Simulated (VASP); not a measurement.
# CoPtO3 (P1) in VASP: single point with r2SCAN+U

Aim: the single point of CoPtO3 with r2SCAN+U.

All numbers are computed with VASP 6.6.1; they aren't measurements. Logs are shortened: lines on timing, memory, paths and dates and some standing lists are left out, and cuts for length are marked.

## Step 1: Starting point

The typed cell holds 5 atoms: a = 3.595 Å, b = 3.455 Å, c = 3.442 Å, α = 87.17°, β = 91.05°, γ = 89.14°.

The cell was built by a generator and needn't be a form met in nature.

## Step 2: Single point, r2SCAN+U, collinear spin, twin_end start

POSCAR reads:

```
CoPtO3
1.0
    3.5948770000      0.0269830000     -0.0326580000
    0.0269830000      3.4535620000      0.0851730000
   -0.0326580000      0.0851730000      3.4406370000
Co Pt O
1 1 3
Direct
    0.5069970000      0.4780840000      0.4910200000
    0.9796580000      0.0115770000      0.0233760000
    0.4440390000      0.4934210000      0.0275690000
    0.0191360000      0.5305580000      0.5267390000
    0.4875280000      0.9989670000      0.4976250000
```

INCAR.step1 reads:

```
  PREC = Accurate
  ENCUT = 520
  ISMEAR = -1
  SIGMA = 0.1
  LREAL = False
  LASPH = True
  NELM = 150
  ISPIN = 2
  MAGMOM = 0 0.19 0.07 0.06 0.06
  LMAXMIX = 4
  LDAU = True
  LDAUTYPE = 1
  LDAUL = 2 -1 -1
  LDAUU = 5.53 0 0
  LDAUJ = 0.86 0 0
  NBANDS = 30
  GGA = PE
  ALGO = Normal
  EDIFF = 1E-4
  LWAVE = True
  LCHARG = False
```

INCAR.step2 reads:

```
  PREC = Accurate
  ENCUT = 520
  EDIFF = 1E-7
  ISMEAR = -1
  SIGMA = 0.1
  LREAL = False
  LASPH = True
  NELM = 150
  ALGO = Normal
  ISIF = 2
  LWAVE = False
  LCHARG = False
  ISPIN = 2
  MAGMOM = 0 0.19 0.07 0.06 0.06
  LORBIT = 11
  LMAXMIX = 4
  LDAU = True
  LDAUTYPE = 1
  LDAUL = 2 -1 -1
  LDAUU = 5.53 0 0
  LDAUJ = 0.86 0 0
  LDAUPRINT = 1
  METAGGA = R2SCAN
  LMIXTAU = True
  NBANDS = 30
  ISTART = 1
```

KPOINTS reads:

```
regular mesh
0
Gamma
  5 5 5
```

Potentials or basis: VASP PAW PBE potentials, release 64 (Co, Pt, O).

Run with:

```sh
> cat potpaw_PBE.64/Co/POTCAR potpaw_PBE.64/Pt/POTCAR potpaw_PBE.64/O/POTCAR > POTCAR
> cp INCAR.step1 INCAR
> mpirun -np 1 vasp_std > vasp.out
> cp INCAR.step2 INCAR
> mpirun -np 1 vasp_std > vasp.out
```

OUTCAR:

```text
PREC = Accurate
   ENCUT = 520
   EDIFF = 1E-7
   ISMEAR = -1
   LREAL = False
   LASPH = True
   NELM = 150
   ISIF = 2
   ISPIN = 2
   LORBIT = 11
   METAGGA = R2SCAN
   ISTART = 1

 ion  position               nearest neighbor table
   1  0.507  0.478  0.491-   3 1.61   5 1.66   4 1.77   5 1.80   4 1.86   3 1.87   2 2.89   2 2.89
                             2 2.96   2 3.00   2 3.01   2 3.08   2 3.16   2 3.27
   2  0.980  0.012  0.023-   4 2.34   3 2.38   4 2.42   5 2.43   5 2.43   3 2.43   4 2.45   5 2.51
                             3 2.53   4 2.56   5 2.60   3 2.65   1 2.89   1 2.89   1 2.96   1 3.00
   3  0.444  0.493  0.028-   1 1.61   1 1.87   2 2.38   2 2.43   2 2.53   2 2.65
   4  0.019  0.531  0.527-   1 1.77   1 1.86   2 2.34   2 2.42   2 2.45   2 2.56
   5  0.488  0.999  0.498-   1 1.66   1 1.80   2 2.43   2 2.43   2 2.51   2 2.60

  LATTYP: Found a triclinic cell.
 ALAT       =     4.9482517502
 B/A-ratio  =     0.7265448045
 C/A-ratio  =     1.0095281145
 COS(alpha) =     0.0022306886
 COS(beta)  =     0.5081803526
 COS(gamma) =     0.7160101922

  Lattice vectors:

 A1 = (  -3.5678940000,   3.4265790000,   0.1178310000)
 A2 = (  -3.5948770000,  -0.0269830000,   0.0326580000)
 A3 = (  -0.0056750000,   3.5387350000,   3.5258100000)

Analysis of symmetry for initial positions (statically):
=====================================================================
 Subroutine PRICEL returns:
 Original cell was already a primitive cell.

 Routine SETGRP: Setting up the symmetry group for a
 triclinic supercell.

 Subroutine GETGRP returns: Found  1 space group operations
 (whereof  1 operations were pure point group operations)
 out of a pool of  2 trial point group operations.

The static configuration has the point symmetry C_1 .

Analysis of symmetry for dynamics (positions and initial velocities):
=====================================================================
 Subroutine PRICEL returns:
 Original cell was already a primitive cell.

 Routine SETGRP: Setting up the symmetry group for a
 triclinic supercell.

 Subroutine GETGRP returns: Found  1 space group operations
 (whereof  1 operations were pure point group operations)
 out of a pool of  2 trial point group operations.

The dynamic configuration has the point symmetry C_1 .

Analysis of structural, dynamic, and magnetic symmetry:
=====================================================================
 Subroutine PRICEL returns:
 Original cell was already a primitive cell.

 Routine SETGRP: Setting up the symmetry group for a
 triclinic supercell.

 Subroutine GETGRP returns: Found  1 space group operations
 (whereof  1 operations were pure point group operations)
 out of a pool of  2 trial point group operations.

The overall configuration has the point symmetry C_1 .

 Subroutine INISYM returns: Found  1 space group operations
 (whereof  1 operations are pure point group operations),
 and found     1 'primitive' translations

----------------------------------------------------------------------------------------

                                     Primitive cell

  volume of cell :      42.6835

  direct lattice vectors                    reciprocal lattice vectors
     3.594877000  0.026983000 -0.032658000     0.278214943 -0.002240215  0.002696230
     0.026983000  3.453562000  0.085173000    -0.002240215  0.289751042 -0.007194053
[... 96 lines left out ...]
   NFREE  =      0    steps in history (QN), initial steepest desc. (CG)
   ISIF   =      2    stress and relaxation
   ISYM   =      2    0-nonsym 1-usesym 2-fastsym
   POTIM  = 0.5000    time-step for ionic-motion
   TEBEG  =    0.0;   TEEND  =   0.0 temperature during run
   PSTRESS=    0.0 pullay stress
   NELECT =      37.0000    total number of electrons
   NUPDOWN=      -1.0000    fix difference up-down
   EMIN   =  10.00;   EMAX   =-10.00  energy-range for DOS
   EFERMI =   0.00;   METHOD = LEGACY
   ISMEAR =    -1;   SIGMA  =   0.10  broadening in eV -4-tet -1-fermi 0-gaus
   EFERMI_NEDOS =   21; number of points for ismear=-14 and -15
   IALGO  =     38    algorithm
   IMIX   =      4    mixing-type and parameters
     AMIX     =   0.40;   BMIX     =  1.00
     AMIX_MAG =   1.60;   BMIX_MAG =  1.00
  volume/ion in A,a.u.               =       8.54        57.61
  Fermi-wavevector in a.u.,A,eV,Ry     =   1.560949  2.949765 33.151417  2.436560
  Thomas-Fermi vector in A             =   2.664086
   LORBIT       =     11    0 simple, 1 ext, 2 COOP (PROOUT), +10 PAW based schemes
 LDA+U is selected, type is set to LDAUTYPE =  1
   angular momentum for each species LDAUL =     2   -1   -1
   U (eV)           for each species LDAUU =   5.5  0.0  0.0
   J (eV)           for each species LDAUJ =   0.9  0.0  0.0
   METAGGA = R2SCAN    functional components
   LHFCALC =     F    Hartree Fock is set to
   AEXX    =    0.0000 exact exchange contribution
   IVDW    =     0    specifies the selected vdW correction
   LEPSILON=     F    determine dielectric tensor
   LRPA    =     F    only Hartree local field effects (RPA)
 spin polarized calculation
  energy-cutoff  :      520.00
  volume of cell :       42.68
 maximum number of plane-waves:      1163
   NGX = 13   NGY = 13   NGZ = 13

atom =   1  type =  1  l = 2

 onsite density matrix

spin component  1

  0.9911 -0.0007 -0.0008 -0.0011  0.0159
 -0.0007  0.9831  0.0022 -0.0019  0.0013
 -0.0008  0.0022  0.4895 -0.0301  0.0203
 -0.0011 -0.0019 -0.0301  0.9880  0.0207
  0.0159  0.0013  0.0203  0.0207  0.4337

spin component  2

  0.9911 -0.0006 -0.0007 -0.0011  0.0155
 -0.0006  0.9827  0.0062 -0.0015 -0.0012
 -0.0007  0.0062  0.4896 -0.0299  0.0205
 -0.0011 -0.0015 -0.0299  0.9880  0.0200
  0.0155 -0.0012  0.0205  0.0200  0.4336

 occupancies and eigenvectors

  o =  0.4250  v =  0.0000  0.0000  0.0000  0.0000  0.0000  0.0263 -0.0054  0.3238  0.0508 -0.9444      0.0000  0.0000  0.0000  0.0000  0.0000  0.0000  0.0000  0.0000  0.0000  0.0000
  o =  0.4251  v =  0.0271  0.0011  0.3228  0.0521 -0.9446  0.0000  0.0000  0.0000  0.0000  0.0000      0.0000  0.0000  0.0000  0.0000  0.0000  0.0000  0.0000  0.0000  0.0000  0.0000
  o =  0.4951  v = -0.0087 -0.0050  0.9446  0.0440  0.3250  0.0000  0.0000  0.0000  0.0000  0.0000      0.0000  0.0000  0.0000  0.0000  0.0000  0.0000  0.0000  0.0000  0.0000  0.0000
  o =  0.4952  v =  0.0000  0.0000  0.0000  0.0000  0.0000 -0.0087 -0.0112  0.9443  0.0441  0.3259      0.0000  0.0000  0.0000  0.0000  0.0000  0.0000  0.0000  0.0000  0.0000  0.0000
  o =  0.9823  v =  0.0000  0.0000  0.0000  0.0000  0.0000 -0.0844 -0.9682  0.0018 -0.2354 -0.0088      0.0000  0.0000  0.0000  0.0000  0.0000  0.0000  0.0000  0.0000  0.0000  0.0000
  o =  0.9825  v = -0.0858 -0.9651  0.0103 -0.2470 -0.0137  0.0000  0.0000  0.0000  0.0000  0.0000      0.0000  0.0000  0.0000  0.0000  0.0000  0.0000  0.0000  0.0000  0.0000  0.0000
  o =  0.9907  v =  0.0000  0.0000  0.0000  0.0000  0.0000 -0.4016  0.2491  0.0545 -0.8786 -0.0412      0.0000  0.0000  0.0000  0.0000  0.0000  0.0000  0.0000  0.0000  0.0000  0.0000
  o =  0.9908  v = -0.3702  0.2615  0.0535 -0.8888 -0.0410  0.0000  0.0000  0.0000  0.0000  0.0000      0.0000  0.0000  0.0000  0.0000  0.0000  0.0000  0.0000  0.0000  0.0000  0.0000
  o =  0.9917  v =  0.9245  0.0150  0.0218 -0.3799  0.0131  0.0000  0.0000  0.0000  0.0000  0.0000      0.0000  0.0000  0.0000  0.0000  0.0000  0.0000  0.0000  0.0000  0.0000  0.0000
  o =  0.9917  v =  0.0000  0.0000  0.0000  0.0000  0.0000  0.9115  0.0202  0.0239 -0.4099  0.0114      0.0000  0.0000  0.0000  0.0000  0.0000  0.0000  0.0000  0.0000  0.0000  0.0000

 number of electron      37.0000005 magnetization       0.0058293

 Free energy of the ion-electron system (eV)
  ---------------------------------------------------
  ext. energy  EPLUGINS =         0.00000000
  ---------------------------------------------------
  free energy    TOTEN  =       -78.04526749 eV

  energy without entropy =      -77.92509538  energy(sigma->0) =      -77.98518143

 E-fermi :   8.9044     XC(G=0): -14.3047

 val. band max:        8.9007998175   @ k =   0.0000   0.0000   0.4000
 cond. band min:       8.9166268803   @ k =  -0.2000  -0.2000   0.2000
 fundamental gap:      0.0158270628
 Fermi energy:         8.9043547873

 spin component 1

 k-point     1 :       0.0000    0.0000    0.0000
  band No.  band energies     occupation
      1     -13.5545      1.00000
      2     -10.8715      1.00000
      3     -10.7400      1.00000
      4       1.8115      1.00000
      5       1.9161      1.00000
      6       2.0668      1.00000
[... 1577 lines left out ...]
     29      27.7874      0.00000
     30      29.1225      0.00000

 [... further k-points ...]

------------------------ aborting loop because EDIFF is reached ----------------------------------------

  FORCE on cell =-STRESS in cart. coord.  units (eV):
  Direction    XX          YY          ZZ          XY          YZ          ZX
  --------------------------------------------------------------------------------------
  -------------------------------------------------------------------------------------
  Total        8.6880416     14.5588496     16.4309537      0.1364964     -0.1947406      0.8815807
  in kB      326.1159499    546.4836933    616.7553405      5.1235540     -7.3098208     33.0911792
  external PRESSURE =     496.4516612 kB  Pullay stress =       0.0000000 kB

 VOLUME and BASIS-vectors are now :
 -----------------------------------------------------------------------------
  energy-cutoff  :      520.00
  volume of cell :       42.68
      direct lattice vectors                 reciprocal lattice vectors
     3.594877000  0.026983000 -0.032658000     0.278214943 -0.002240215  0.002696230
     0.026983000  3.453562000  0.085173000    -0.002240215  0.289751042 -0.007194053
    -0.032658000  0.085173000  3.440637000     0.002696230 -0.007194053  0.290847536

 POSITION                                       TOTAL-FORCE (eV/Angst)
 -----------------------------------------------------------------------------------
      1.81946      1.70659      1.71358         1.193772      3.117914      5.356672
      3.52130      0.06841      0.04942         0.347672     -0.435991     -0.533044
      1.60868      1.71839      0.12238         0.393468      0.174095     -5.297264
      0.06591      1.87770      1.85688        -2.345630     -0.357270     -0.046144
      1.76331      3.50553      1.78131         0.410719     -2.498748      0.519779
 -----------------------------------------------------------------------------------
    total drift:                               -0.021263      0.006178     -0.003335

  FREE ENERGIE OF THE ION-ELECTRON SYSTEM (eV)
  ---------------------------------------------------
  free  energy   TOTEN  =       -78.0452674850 eV

  energy  without entropy=      -77.9250953767  energy(sigma->0) =      -77.98518143

 total charge

# of ion       s       p       d       tot
------------------------------------------
    1        0.581   1.054   7.709   9.344
    2        0.383   0.321   7.991   8.696
    3        1.609   3.473   0.000   5.081
    4        1.604   3.420   0.000   5.024
    5        1.603   3.477   0.000   5.080
--------------------------------------------------
tot          5.780  11.746  15.700  33.225

 magnetization (x)

# of ion       s       p       d       tot
------------------------------------------
    1       -0.000  -0.000   0.000   0.000
    2       -0.000  -0.000   0.003   0.003
    3        0.000   0.001   0.000   0.001
    4        0.000   0.001   0.000   0.001
    5        0.000   0.001   0.000   0.001
--------------------------------------------------
tot          0.000   0.002   0.003   0.006
```

Run time: 8.5 min. Hardware: 1 thread of Intel Xeon 6975P-C (Granite Rapids), shared host; peak memory 0.28 GiB.

What came out:

| Item | Value |
| --- | --- |
| Free energy | -78.0453 eV |
| Pressure | 49.6 GPa |
| Largest force | 6.312 eV/Å |
| Band gap on the k mesh | none (metal or under the smearing width) |
| Net moment | 0.01 μB per cell |
| Valence electrons inside the program's atomic spheres | Co 9.34; Pt 8.70; O 5.08, 5.02 |

Forces in eV/Å, atoms in the order of the input:
```
Co   1.194  3.118  5.357
Pt   0.348 -0.436 -0.533
O    0.393  0.174 -5.297
O   -2.346 -0.357 -0.046
O    0.411 -2.499  0.520
```

Eigenvalues of the final occupation matrices:
| site | spin | trace | eigenvalues |
| --- | --- | --- | --- |
| site 1 d | 1 | 3.89 | 0.43 0.50 0.98 0.99 0.99 |
| site 1 d | 2 | 3.88 | 0.43 0.50 0.98 0.99 0.99 |

Caveat: the k mesh is coarse (spacing up to 0.37 Å⁻¹), so the values aren't converged; the pressure on the cell as given is tens of GPa; the PAW data sets were made with another functional, which shifts forces and pressure a little.
